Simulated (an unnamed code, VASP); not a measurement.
CdTe in VASP and in the unnamed code

Contents of INCAR:

```
SYSTEM = CdTe
ALGO = Normal
EDIFF = 1E-6
EDIFFG = -0.005
ENCUT = 600
GGA = PE
IBRION = 2
ISIF = 3
ISMEAR = -1
LASPH = .True.
LCHARG = .False.
LREAL = .False.
LWAVE = .False.
NELM = 80
NSW = 100
PREC = Accurate
SIGMA = 0.05
```

The input KPOINTS:

```
k-points
0
Gamma
  12 12 12
  0 0 0
```

The input POSCAR:

```
CdTe
1.0
    0.0000000000      2.8981565879      2.8981565879
    2.8981565879      0.0000000000      2.8981565879
    2.8981565879      2.8981565879      0.0000000000
Cd Te
1 1
Direct
    0.0000000000      0.0000000000      0.0000000000
    0.5000000000      0.5000000000      0.5000000000
```

Input for the unnamed code:

```yaml
crystal:
  lattice:
    - [0.0, 2.8981565879, 2.8981565879]
    - [2.8981565879, 0.0, 2.8981565879]
    - [2.8981565879, 2.8981565879, 0.0]
  atoms:
    - { symbol: Cd, position: [0.0, 0.0, 0.0] }
    - { symbol: Te, position: [0.5, 0.5, 0.5] }
kpoints:
  mp_grid: { grid: [12, 12, 12] }
scf:
  occupations: { method: fermi_dirac, width: 0.05 }
hamiltonian:
  xc: pbe
  pseudopotentials: { kind: paw }
output:
  forces: true
  stress: true
relax:
  f_tol: 0.005
  max_steps: 80
  cell: {}
```

Alike in both runs: task relaxation of cell and atoms; functional PBE; k mesh 12 × 12 × 12; occupations fermi-dirac, width 0.05 eV; no spin polarisation.

```csv
,VASP,unnamed code
version,VASP 6.6.1,unnamed code
potentials or method,"VASP PAW PBE potentials, release 64 (Cd, Te)","PAW with the unnamed code's default frozen-core files, scalar-relativistic"
plane-wave cutoff (eV),600,420
valence electrons in the cell,18,36
```

|  | VASP | unnamed code | unnamed code less VASP |
| --- | --- | --- | --- |
| relaxed volume (Å³/atom) | 28.80 | 28.71 | -0.096 |
| relaxed cell length with the largest relative difference (Å) | 4.335 | 4.330 | -0.0048 |
| energy change over the relaxation (meV/atom) | -139 | -133 | +5.4 |

The two sets of potentials don't hold the same shells in valence.

Caveats: the volume moved by over 15 % (VASP). Spin-orbit coupling is left out, which matters for the levels of Te.
